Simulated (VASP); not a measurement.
The system is MnBr2.

```xyz
3
Lattice="0.0000 3.3435 3.3435 3.3435 0.0000 3.3435 3.3435 3.3435 0.0000" Properties=species:S:1:pos:R:3 pbc="T T T"
Mn    0.0000    0.0000    0.0000
Br    1.6717    1.6717    1.6717
Br    5.0152    5.0152    5.0152
```

The cell comes from a database or a generator and needn't be the stable form of this composition.

* Program: VASP 6.6.1
* Task: relaxation of cell and atoms
* Functional: PBE
* Potentials or basis: VASP PAW PBE potentials, release 64 (Mn_pv, Br)
* Cutoff: 600 eV
* k mesh: 5 × 5 × 5
* Occupations: fermi-dirac, width 0.05 eV
* Spin: collinear spin, ferromagnetic start
* Starting moments: [4.0, 0.0, 0.0] μB

At the start: pressure 2.1 GPa; volume 24.92 Å³/atom.

Problem. How do energy, volume and symmetry change on relaxing?

Solution. Over 3 steps the energy falls by 7.3 meV/atom and the volume is 26.07 Å³/atom (+4.6 %); space group Fm-3m (No. 225, to 0.05 Å); moment 5.00 μB per cell.

Step by step:
| step | energy change (eV) | largest force (eV/Å) | pressure (GPa) | volume (Å³) |
| --- | --- | --- | --- | --- |
| 1 | 0.0000 | 0.0000 | 2.11 | 74.75 |
| 2 | -0.0219 | 0.0000 | -0.07 | 78.36 |
| 3 | -0.0219 | 0.0000 | 0.00 | 78.22 |

Final structure:
```
Mn Br
1.0
     0.00000    3.39439    3.39439
     3.39439    0.00000    3.39439
     3.39439    3.39439    0.00000
Mn Br
1 2
Direct
  0.00000 0.00000 0.00000
  0.25000 0.25000 0.25000
  0.75000 0.75000 0.75000
```

The PBE cell relaxation behind this (3 atoms in its input) took 62 s of wall time on one MPI rank of Intel Xeon 6975P-C (Granite Rapids). The command was `mpirun -np 1 vasp_std > vasp.out`. The host was shared, so the time is rough.
